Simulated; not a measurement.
Method: DFT PBE, scalar-relativistic, plane waves, PAW. Cutoff 420 eV, Γ-centred meshes of about 0.25 Å⁻¹ or finer for metals and 0.3 Å⁻¹ for insulators (2π included), Gaussian smearing. No spin polarisation.

These are static total energies at zero pressure.

Compare these two cells of CdSn5O, each relaxed at this level.

A.

```
CELL_PARAMETERS angstrom
3.77541 0.00000 0.00000
0.00000 3.77541 0.00000
0.00000 0.00000 24.38104
ATOMIC_POSITIONS crystal
Cd 0.00000 0.50000 0.46555
Cd 0.50000 0.00000 0.53445
Sn 0.50000 0.00000 0.04924
Sn 0.00000 0.50000 0.95076
Sn 0.00000 0.50000 0.15509
Sn 0.50000 0.00000 0.22801
Sn 0.00000 0.50000 0.30377
Sn 0.50000 0.00000 0.39358
Sn 0.50000 0.00000 0.84491
Sn 0.00000 0.50000 0.77199
Sn 0.50000 0.00000 0.69623
Sn 0.00000 0.50000 0.60642
O 0.50000 0.50000 0.00000
O 0.00000 0.00000 0.00000
```

B.

```
CELL_PARAMETERS angstrom
3.37290 0.00000 0.00000
0.00000 3.37290 0.00000
0.00000 0.00000 29.37904
ATOMIC_POSITIONS crystal
Cd 0.50000 0.00000 0.04117
Cd 0.00000 0.50000 0.95883
Sn 0.50000 0.00000 0.70563
Sn 0.00000 0.50000 0.62373
Sn 0.50000 0.00000 0.54044
Sn 0.50000 0.00000 0.87233
Sn 0.00000 0.50000 0.12767
Sn 0.00000 0.50000 0.78783
Sn 0.50000 0.00000 0.21217
Sn 0.00000 0.50000 0.29437
Sn 0.50000 0.00000 0.37627
Sn 0.00000 0.50000 0.45956
O 0.50000 0.00000 0.95972
O 0.00000 0.50000 0.04028
```

Task: Which is lower in energy, and by how much?

Result: A is lower, by 71 meV/atom. A has space group P4/nmm (No. 129), 24.8 Å³/atom and no gap on its mesh; B has space group P4/nmm (No. 129), 23.9 Å³/atom and no gap. Counting Cd or Sn atoms around O (for each partner element, those within 1.25 times its shortest distance or 1.15 times the sum of covalent radii, where it is the nearest in units of that sum or under 1.3), A has O 4 and B has O 6. The lower one is the more open, so pressure narrows the difference. In A, Cd has 4 Cd at 3.15 Å, 4 Sn at 3.19 Å, 1 Sn at 3.43 Å, 4 Cd at 3.78 Å and 1 Sn at 3.94 Å; Sn on its first site is surrounded by 4 O at 2.24 Å; O is surrounded by 4 Sn at 2.24 Å and 4 O at 2.67 Å; 4 more sites not described. In B, Cd has 5 O at 2.39 Å; Sn on its first site has 12 Sn at 3.37–3.39 Å; around O lie 5 Cd at 2.39 Å and 1 Sn at 2.57 Å; 4 more sites not described. Both come from trial cells of a structure search.

Cells relaxed within their symmetry can be saddle points.

Cost: of two of the runs behind this (PBE cell relaxation; inputs of 14 atoms), the shorter took 12 min of wall time and the longer 21 min, on one thread of Intel Xeon at 2.5 GHz (Skylake/Cascade Lake). Launch command: `dft run input.yaml --threads 1 --pin off --max-ram 2560MiB --backend cpu --events-out ev --progress --plain --runs-dir out`. The hosts were shared, and the program was a development build.
